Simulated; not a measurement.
Here is an unrelaxed guess for TbPIr₂.

```
Tb P Ir
1.0
     3.37261    0.00000    0.00000
     0.00000    3.37261    0.00000
     0.00000    0.00000    6.49264
Tb P Ir
1 1 2
Direct
  0.00000 0.00000 0.00000
  0.00000 0.00000 0.50000
  0.50000 0.50000 0.22388
  0.50000 0.50000 0.77612
```

Theory: DFT PBE, scalar-relativistic, plane waves, PAW, and for the lanthanide a 4f-in-core norm-conserving potential. Settings: cutoff 690 eV, Γ-centred mesh 6×6×4 on the computed 4-atom cell, Gaussian smearing of 0.10 eV; no spin polarisation.

The zero of energy is the elements' standard structures at the same level; no fitted shifts are applied. The references include black phosphorus.

Question: How far from equilibrium is it?

Answer: The pressure is -2.0 GPa (the mean over three directions, positive in compression), the largest force is 3.02 eV/Å, and the energy is +0.19 eV/atom against the elements. The shortest distance is 2.79 Å.

Question: Is it a good guess?

Answer: A rough one: relaxing gains about 0.42 eV/atom (the start's value is from the coarse mesh, so the gain is rough) in 12 ionic steps and ends at −0.23 eV/atom on the finer mesh. The symmetry stays P4/mmm (No. 123). The volume per atom shrinks by 7.2 %, from 18.5 to 17.1 Å³. The shortest distance goes from 2.79 Å (Tb–Ir) to 2.68 Å (Ir–Ir). Conventional cell: a = 3.354 Å, c = 6.091 Å. Tb is surrounded by 8 Ir at 2.92 Å, 2 P at 3.05 Å and 4 Tb at 3.35 Å; P has 8 Ir at 2.72 Å, 2 Tb at 3.05 Å and 4 P at 3.35 Å; around Ir lie 1 Ir at 2.68 Å, 4 P at 2.72 Å, 4 Tb at 2.92 Å and 5 Ir at 3.35–3.42 Å.

The last run used a 14×14×8 mesh (in the run's order of axes) for its 4-atom cell and Gaussian smearing of 0.10 eV. Spin–orbit coupling, which can matter for Ir, is left out. The reference form of P is held partly by dispersion forces, which this level lacks. Trial moments died out on the coarse mesh, so the last step has no spin; another magnetic start might hold. The relaxation can't lower the symmetry of the start, and the grade says only how near the guess is to its own end. A structure relaxed within its symmetry needn't be a true minimum. Another cell of TbPIr2 relaxed alike, in P4/mmm, lies 128 meV/atom lower, so this cell isn't the stable form at this level.

The lanthanide is trivalent by construction, without f bands, f moments or other valences. The reference runs of the other elements, and any phases without the lanthanide, used 420 eV, which shifts energies against them by under 10 meV/atom. The lanthanide's reference is the lowest of its hcp, dhcp and fcc cells.

Wall time of the runs with 4 atoms in the input, where recorded: PBE single point (2 runs), 8.1 to 26 s each; PBE cell relaxation (3 runs), 57 s to 4.1 min each. They ran on one thread of Arm Neoverse V1. Launch command: `dft run input.yaml --threads 1 --pin off --max-ram 2560MiB --backend cpu --events-out ev --progress --plain --runs-dir out`. This isn't a like-for-like benchmark. The hosts were shared, so the times are rough. The program was a development build.
